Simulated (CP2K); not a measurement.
Wanted: the native input for a CP2K 2026.2 run.

| Property | Result |
| --- | --- |
| Task | single point |
| Functional | HLE16 |
| Potentials or basis | POTENTIAL_UZH Ti GTH-PBE-q12, Mo GTH-PBE-q14; TZVP-MOLOPT-PBE-GTH basis |
| Density cutoff | 9184 eV |
| k mesh | 8 × 8 × 8 |
| Occupations | fermi-dirac, width 0.05 eV |
| Spin | no spin polarisation |
| SCF solver | diagonalisation with k points |
| Quickstep method | GPW |
| EPS_DEFAULT | 1.0E-9 |
| EPS_SCF | 1.0E-6 |
| MAX_SCF | 100 |
| SCF_GUESS | ATOMIC |
| k points reduced by the point group | yes |
| Mesh centred on Gamma | yes |
| CHOLESKY | OFF |
| EPS_EIGVAL | 1.0E-7 |
| MIXING METHOD | BROYDEN_MIXING |
| MIXING ALPHA | 0.4 |
| NBUFFER | 8 |
| NGRIDS | 4 |
| Basis sets | Ti TZVP-MOLOPT-PBE-GTH-q12, Mo TZVP-MOLOPT-PBE-GTH-q14 |
| Potentials | Ti GTH-PBE-q12 of POTENTIAL_UZH, Mo GTH-PBE-q14 of POTENTIAL_UZH |
| ADDED_MOS | [16] |
| REL_CUTOFF (Ry) | 60 Ry |
| MIXING BETA (1/bohr) | 1.5 1/bohr |
| CUTOFF of the grids | 675 Ry |

The system is TiMo.

```
Ti Mo
1.0
     3.16491    0.00000    0.00000
     0.00000    3.16491    0.00000
     0.00000    0.00000    3.16491
Ti Mo
1 1
Cartesian
  1.5825 1.5825 1.5825
  0.0000 0.0000 0.0000
```

The cell was built by a generator and needn't be a form met in nature.

The input as run:

timo_scf.inp

```
&GLOBAL
  PROJECT timo_scf
  RUN_TYPE ENERGY_FORCE
  PRINT_LEVEL LOW
&END GLOBAL
&FORCE_EVAL
  METHOD QS
  STRESS_TENSOR ANALYTICAL
  &DFT
    BASIS_SET_FILE_NAME BASIS_MOLOPT_UZH
    POTENTIAL_FILE_NAME POTENTIAL_UZH
    &MGRID
      CUTOFF 675
      REL_CUTOFF 60
      NGRIDS 4
    &END MGRID
    &QS
      METHOD GPW
      EPS_DEFAULT 1.0E-9
    &END QS
    &KPOINTS
      SCHEME MONKHORST-PACK 8 8 8
      GAMMA_CENTERED T
      SYMMETRY T
      SYMMETRY_BACKEND SPGLIB
    &END KPOINTS
    &SCF
      SCF_GUESS ATOMIC
      EPS_SCF 1.0E-6
      MAX_SCF 100
      ADDED_MOS 16
      CHOLESKY OFF
      EPS_EIGVAL 1.0E-7
      &DIAGONALIZATION ON
        ALGORITHM STANDARD
      &END DIAGONALIZATION
      &MIXING ON
        METHOD BROYDEN_MIXING
        ALPHA 0.4
        BETA 1.5
        NBUFFER 8
      &END MIXING
      &SMEAR ON
        METHOD FERMI_DIRAC
        ELECTRONIC_TEMPERATURE [K] 580.226
      &END SMEAR
    &END SCF
    &XC
      &XC_FUNCTIONAL
        &GGA_XC_HLE16
        &END GGA_XC_HLE16
      &END XC_FUNCTIONAL
    &END XC
    &PRINT
      &KPOINTS ON
      &END KPOINTS
      &MULLIKEN ON
      &END MULLIKEN
      &MO ON
        ENERGIES T
        OCCUPATION_NUMBERS T
        &EACH
          QS_SCF 0
        &END EACH
        ADD_LAST NUMERIC
      &END MO
      &LOWDIN ON
      &END LOWDIN
      &HIRSHFELD ON
        SHAPE_FUNCTION DENSITY
      &END HIRSHFELD
      &E_DENSITY_CUBE ON
        STRIDE 1
      &END E_DENSITY_CUBE
      &V_HARTREE_CUBE ON
        STRIDE 1
      &END V_HARTREE_CUBE
      &ELF_CUBE ON
        STRIDE 1
      &END ELF_CUBE
    &END PRINT
  &END DFT
  &SUBSYS
    &CELL
      A 3.1649100000 0.0000000000 0.0000000000
      B 0.0000000000 3.1649100000 0.0000000000
      C 0.0000000000 0.0000000000 3.1649100000
      PERIODIC XYZ
    &END CELL
    &COORD
      SCALED
      Ti  0.5000000000 0.5000000000 0.5000000000
      Mo  0.0000000000 0.0000000000 0.0000000000
    &END COORD
    &KIND Ti
      BASIS_SET TZVP-MOLOPT-PBE-GTH-q12
      POTENTIAL GTH-PBE-q12
    &END KIND
    &KIND Mo
      BASIS_SET TZVP-MOLOPT-PBE-GTH-q14
      POTENTIAL GTH-PBE-q14
    &END KIND
    &PRINT
      &ATOMIC_COORDINATES ON
      &END ATOMIC_COORDINATES
      &CELL ON
      &END CELL
    &END PRINT
  &END SUBSYS
  &PRINT
    &FORCES ON
    &END FORCES
    &STRESS_TENSOR ON
    &END STRESS_TENSOR
  &END PRINT
&END FORCE_EVAL
```

Potentials or basis: POTENTIAL_UZH Ti GTH-PBE-q12, Mo GTH-PBE-q14; TZVP-MOLOPT-PBE-GTH basis.

Launch:

```console
$ OMP_NUM_THREADS=1 cp2k.psmp -i timo_scf.inp -o timo_scf.out
```

It gave:

| Quantity | Value |
| --- | --- |
| Pressure | -36.7 GPa |
| Band gap on the k mesh | none (metal or under the smearing width) |
| Mulliken charges | Ti -0.30; Mo +0.30 e |
| Hirshfeld charges | Ti -0.08; Mo +0.08 e |

Caveat: Mulliken charges move with the basis; the potentials were made for a functional far from this one; the cell as given lies far from equilibrium; the potentials were made for another functional, which shifts forces and pressure; the basis of atomic orbitals isn't converged, which shifts pressures, moduli and gaps.

Wall time 47 s on 1 thread of AMD EPYC 9R45 96-Core Processor (Zen 5), on a shared host, peak memory 0.45 GiB.
